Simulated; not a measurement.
All numbers below come from an electronic-structure code, DFT PBE, scalar-relativistic, plane waves, PAW. All cells share a 420 eV cutoff and Γ-centred k meshes spaced at most about 0.3 Å⁻¹ (about 0.25 or finer for metals, 2π included). No spin polarisation.

All energies are static (0 K, no zero-point motion).

Question: Order these relaxed structures of Ti₄Mo by energy, lowest first, with the energy over the lowest of them.
A.

```
Ti Mo
1.0
    -1.58552    1.58552    8.39608
     1.58552   -1.58552    8.39608
     1.58552    1.58552   -8.39608
Ti Mo
4 1
Direct
  0.19744 0.19744 0.00000
  0.58864 0.58864 0.00000
  0.41136 0.41136 0.00000
  0.80256 0.80256 0.00000
  0.00000 0.00000 0.00000
```

B.

```
Ti Mo
1.0
     0.00000    2.40020   11.35229
     1.54938    0.00000   11.35229
     1.54938    2.40020    0.00000
Ti Mo
4 1
Direct
  0.59194 0.59194 0.40806
  0.19870 0.19870 0.80130
  0.40806 0.40806 0.59194
  0.80130 0.80130 0.19870
  0.00000 0.00000 0.00000
```

C.

```
Ti Mo
1.0
     2.29019    1.32224    4.62171
    -2.29019    1.32224    4.62171
     0.00000   -2.64449    4.62171
Ti Mo
4 1
Direct
  0.39776 0.39776 0.39776
  0.60224 0.60224 0.60224
  0.81925 0.81925 0.81925
  0.18075 0.18075 0.18075
  0.00000 0.00000 0.00000
```

Answer: C (0 meV/atom), A (46 meV/atom), B (63 meV/atom). Forms: C R-3m; A I4/mmm; B Fmmm. Counting all near atoms (those within 1.25 times the shortest distance at each site; a plus sign parts nearer from farther groups; a slash parts the counts of unlike sites): C has Ti 11/14, Mo 2+6; A has Ti 13, Mo 8+6; B has Ti 12/14, Mo 14. All come from invented guesses. The lowest form computed isn't among them: it has Ti and Mo ordered on bcc sites, space group I4/m (No. 87), 16.9 Å³/atom and lies 5 meV/atom below the best shown.

For metals, differences of a few meV/atom aren't resolved. Cells relaxed within their symmetry can be saddle points. Some candidate types were left out of the draw beforehand, so a known form may be missing.
